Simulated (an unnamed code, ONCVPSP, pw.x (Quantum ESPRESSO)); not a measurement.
## What a changed setting does to a pw.x run (fcc Al)

Potential: optimised norm-conserving Vanderbilt (ONCV), ONCVPSP 4.0.1, PBE; core [Ne], reference 3s2 3p1; waves: 3s: rc 2.30 bohr, ncon 3, nbas 6, qcut 2.4 1/bohr, 2 projectors, debl 0.6 Ha; 3p: rc 2.50 bohr, ncon 4, nbas 7, qcut 3.2 1/bohr, 2 projectors, debl 3.2 Ha; d scattering state at 0.28 Ha: rc 2.60 bohr, ncon 4, nbas 8, qcut 4.3 1/bohr, 2 projectors, debl 0.5 Ha; local part: polynomial inside 2.16 bohr (lpopt 5, dvloc0 -1 Ha); core correction: none.

The reference run (k-mesh 14³, cutoffs 45/180 Ry, Fermi–Dirac 0.01 Ry, mixing_beta 0.4, conv_thr 1e-9, no spin) gives 0.27 GPa at 16.527 Å³/atom, where all-electron LAPW gives -0.17 GPa. This run, with its own iteration cap, changes tot_charge to 3, a wrong or extreme entry chosen on purpose.

```
&control
  calculation='scf', prefix='x', pseudo_dir='./', outdir='./tmp', tstress=.true., disk_io='none'
/
&system
  ibrav=0, nat=1, ntyp=1, ecutwfc=45, ecutrho=180, nbnd=8,
  occupations='smearing', smearing='fd', degauss=0.01, tot_charge=3
/
&electrons
  conv_thr=1e-09, mixing_beta=0.4, electron_maxstep=70
/
ATOMIC_SPECIES
Al 1.0 Al.UPF
CELL_PARAMETERS angstrom
  0.00000000 2.02172157 2.02172157
  2.02172157 0.00000000 2.02172157
  2.02172157 2.02172157 0.00000000
ATOMIC_POSITIONS crystal
Al 0.0000 0.0000 0.0000
K_POINTS automatic
14 14 14 0 0 0
```

```bash
pw.x < Al.scf.in > Al.scf.out
```

Question: How does the run end?

Answer: It stops with "efermig: internal error, cannot bracket Ef".

```
Message from routine setup:
     using ibrav=0 with symmetry is DISCOURAGED, use correct ibrav instead
     lattice parameter (alat)  =       5.4030  a.u.
     unit-cell volume          =     111.5297 (a.u.)^3
     number of electrons       =         0.00
     number of Kohn-Sham states=            8
     kinetic-energy cutoff     =      45.0000  Ry
     charge density cutoff     =     180.0000  Ry
     scf convergence threshold =      1.0E-09
     Exchange-correlation= PBE
     number of k points=   104  Fermi-Dirac smearing, width (Ry)=  0.0100
     iteration #  1     ecut=    45.00 Ry     beta= 0.40
     Error in routine efermig (1):
     internal error, cannot bracket Ef
```

The run took about 2.1 s on one core of a shared host (Intel(R) Xeon(R) Processor @ 2.60GHz, 24 threads, 31 GiB, load 5).

The version of Quantum ESPRESSO was 7.5.
